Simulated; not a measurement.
NaGdSe2 in the NaFeO2-type structure

The computed numbers are results of PBE+U (U_eff = 6 eV on Gd 4f), scalar-relativistic (collinear spin) in a plane-wave PAW code at 420 eV, Γ-centred 6×6×6 mesh, 0.05 eV Gaussian smearing; PAW files: the program's generated set soft_2.

```
Na Gd Se
1.0
     2.09664    1.21049    7.00648
    -2.09664    1.21049    7.00648
     0.00000   -2.42099    7.00648
Na Gd Se
1 1 2
Cartesian
  0.0000 0.0000 10.5097
  0.0000 0.0000 0.0000
  0.0000 0.0000 5.3839
  0.0000 0.0000 15.6355
```

The cell came from substitution into a structure type; whether the compound takes it is for experiment to say.

Magnetic state: ferromagnetic, site spin moments Gd 7.01 μB.

Cell and atoms are those of this level's equilibrium.

Path: Γ–T–H2 | H0–L–Γ–S0 | S2–F–Γ, with Γ = (0.000, 0.000, 0.000), T = (0.500, 0.500, 0.500), H2 = (0.813, 0.187, 0.500), H0 = (0.500, -0.187, 0.187), L = (0.500, 0.000, 0.000), S0 = (0.343, -0.343, 0.000), S2 = (0.657, 0.000, 0.343), F = (0.500, 0.000, 0.500) in reciprocal vectors of the calculation's cell.

**Question.** Is it a metal or an insulator, and if it has a gap, where are the band edges on this path?

**Answer.** An insulator with a gap of 1.58 eV on the path, the valence band topping at Γ and the conduction band bottoming at F; the smallest direct gap is 2.45 eV.

Bands as a text map, energy in eV from the Fermi level (dashes), each leg drawn with the same width, + spin up, o spin down, # both:
```
  4.86 |oooooooo#+  oo        #o#+ #o#ooooo#  +  oooo++++#ooooo
  4.57 |     ooo#oooo ###+++##++++          o  ## +#ooooo#+  + 
  4.29 |#####++#+  oo#   ooo o#o#o#+#++#+ #+ oo  ++++o o#++# +#
  4.00 |+++++ #+ +##+ ##+ ooo+   +oo+oo+o#oo   ++  oo##ooo +#o+
  3.71 |     #  o o     o###+     #oo++ + +ooo#oooooo  ##oo+o+ 
  3.43 |    o   +o +++ooooo  +++++ #oo   #+###o      ++++ oo+  
  3.14 |oooo#oooo##ooo##oo###oooo##o#oooooo###ooooo####o##oo#oo
  2.86 |ooo#oooooooooooo####ooooooo#o#ooo#oooo######ooooo##oooo
  2.57 |oo#oooooo#o  o###oo        + ooooo#o##ooo         ++ #o
  2.29 |##      +oooo#+++++o        ######o++++++o          ###
  2.00 |  +++++++++#++     +oo    oo +  ++++     +o        o + 
  1.71 |+++++++++ ++        + oooo  +++++         +oo    oo +++
  1.43 |                     +    ++               + oo o ++   
  1.14 |                      ++++                  ++ o +     
  0.86 |                                              +++      
  0.57 |                                                       
  0.29 |                                                       
  0.00 |-------------------------------------------------------
 -0.29 |                                                       
 -0.57 |                                                       
 -0.86 |###++++++                   ++###+                  ++#
 -1.14 |oo+ooooo#+                 +#oooo##                ###o
 -1.43 |  o+    oo###         +##### #   +##              #o   
 -1.71 |   o+    ##  ###     #o   #      o ##  oo#########  #  
 -2.00 |    o+  # ####oo##########  #     o ###++oooo#oo       
 -2.29 |oooooo##o#oo# ++######oooo##oooooo+# +###+++########ooo
 -2.57 |+++++++#+ ++#####  ooo++## #+#+++## ## ######+   #####+
 -2.86 |        #    +oooo#+++##++###    +####o  o+        #+  
        Γ      T      HH       L       Γ       SS      F      Γ
```

Formal charges Na⁺, Gd³⁺, Se²⁻ leave Gd³⁺ with an open 4f⁷ shell. A part-filled shell gives a gap only if something splits it: here on each such atom exchange fills one spin channel and leaves the other empty, so the half-filled shell acts almost as a closed one, and the gap is 1.58 eV.

Within 0.6 eV of the edges the projected states are 94 % Se 4p at the top of the valence band and 83 % Gd 5d at the bottom of the conduction band. Crossing the gap moves an electron from the anion's filled p shell to the metal's empty orbitals, as in polar semiconductors.

For elements this heavy, spin–orbit coupling would shift levels and gaps; it isn't included here. The run wasn't fully tested for a lower electronic state. Site moments are of spin, integrated over atomic spheres.

Cost: the run behind this (4 atoms in its input, 2 SCF iterations) took 50 s of wall time on 2 threads of Arm Neoverse V2, with a peak memory of 1 GiB. Launch command: `dft run input.yaml --threads 2 --pin off --max-ram 2662MiB --backend cpu --events-out ev --progress --plain --runs-dir out`. The host was shared, so the time is rough. The program was a development build.
